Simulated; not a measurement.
# CaGaSnB: reading a single point

```
B Sn Ga Ca
1.0
     2.17720    3.77102    0.00000
    -2.17720    3.77102    0.00000
     0.00000    0.00000    4.93300
B Sn Ga Ca
1 1 1 1
Cartesian
  0.0002 5.0279 4.7554
  -0.0002 2.5141 2.2026
  0.0002 5.0279 3.0407
  0.0000 0.0000 0.0000
```

Method: PBE, no spin polarisation; PAW, plane waves to 420 eV, 9×9×7 Γ-centred mesh, fermi-dirac occupations (width 0.0903 eV), atoms fixed.

Problem. Is it stable against the elements?

Solution. 0.71 eV an atom against the elements' usual phases (free molecules for gases, crystals otherwise, with no correction for O₂ or N₂), so at this geometry it isn't bound against them. Relaxing would lower it.

Problem. How is the charge shared?

Solution. Bader charges in e: Ca +1.29, Ga -0.18, Sn -0.19, B -0.91. In the mean Ca gives up most and B takes most.

Problem. What does the stress say?

Solution. The pressure is 13.9 GPa (compression positive), so with the atoms held at these fractions the cell would first expand; the forces are large, so a full relaxation may end otherwise. The principal stresses 8.4, 8.4, 24.8 GPa differ, so its shape would change too.

Problem. Where is the largest force?

Solution. The largest is on B1: 6.90 eV/Å, components (0.00, 0.00, 6.90). It makes 180° with the line to a nearest neighbour, Ga3 at 1.71 Å, pointing away from it.

Problem. Is there a gap?

Solution. It is a metal, with about 1.9 states/eV a cell as the mean within 0.25 eV of the Fermi level, mostly B p (47 %) and Sn p (25 %).

Origin: a known structure type with other elements, at an estimated volume, so it need not be a known compound. Caveats: atoms or cell far from equilibrium.

The run behind this (4 atoms in its input) took 67 s on one thread (processor not recorded). The program was a development build.
